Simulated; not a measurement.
The calculation used DFT PBE, scalar-relativistic, plane waves, PAW. The screen uses 420 eV, coarse Γ-centred meshes (up to 0.6 Å⁻¹ on the start cell), Gaussian smearing of 0.2 eV, tolerances of 0.08 eV/Å and 0.8 GPa and 16 steps at most, with the symmetry of each start kept. No spin polarisation. Energies are free energies per atom, good to about 0.1 eV/atom between metallic cells, end volumes are rough, and groups of ends are read at 0.1 Å.

Two trial cells of YTl4, not yet relaxed:

A.

```
CELL_PARAMETERS angstrom
5.30962 0.00000 0.00000
0.00000 5.30962 0.00000
0.00000 0.00000 5.30962
ATOMIC_POSITIONS crystal
Y 0.50000 0.50000 0.50000
Tl 0.50000 0.00000 0.00000
Tl 0.00000 0.50000 0.00000
Tl 0.00000 0.00000 0.50000
Tl 0.00000 0.00000 0.00000
```

B.

```
CELL_PARAMETERS angstrom
-3.51512 3.51512 3.51512
3.51512 -3.51512 3.51512
3.51512 3.51512 -3.51512
ATOMIC_POSITIONS crystal
Y 0.00000 0.00000 0.00000
Tl 0.52391 0.52391 0.52391
Tl 0.00000 0.00000 0.47609
Tl 0.00000 0.47609 0.00000
Tl 0.47609 0.00000 0.00000
```

Question: Does the order of the two change on relaxation?

Answer: As given, B is lower by 0.43 eV/atom. Relaxed, B is lower by 0.29 eV/atom, so the order holds. A goes from Pm-3m at 29.9 Å³/atom to Pm-3m at 37.8 Å³/atom and gains 0.21 eV/atom. B goes from I-43m at 34.7 Å³/atom to Im-3m at 37.7 Å³/atom and gains 0.07 eV/atom. The closest pair in A goes from Tl–Tl at 2.65 Å to Tl–Tl at 2.87 Å. The closest pair in B goes from Y–Tl at 2.90 Å to Y–Tl at 3.11 Å. At the end: counting all near atoms (those within 1.25 times the shortest distance at each site; a plus sign parts nearer from farther groups; a slash parts the counts of unlike sites), A has Y 12+8, Tl 2/6 and B has Y 8, Tl 2+6. The lowest end among all the guesses of this search lies 0.17 eV/atom under the better of the two.

These runs have no spin–orbit coupling, which can matter for Tl.

Of two of the runs behind this (PBE cell relaxation; inputs of 5 atoms), the shorter needed 6.1 s of wall time and the longer 7.6 s, on one thread of Intel Xeon Platinum 8488C (Sapphire Rapids). Launch command: `dft run input.yaml --threads 1 --pin off --max-ram 2560MiB --backend cpu --events-out ev --progress --plain --runs-dir out`. The hosts were shared, and the program was a development build.
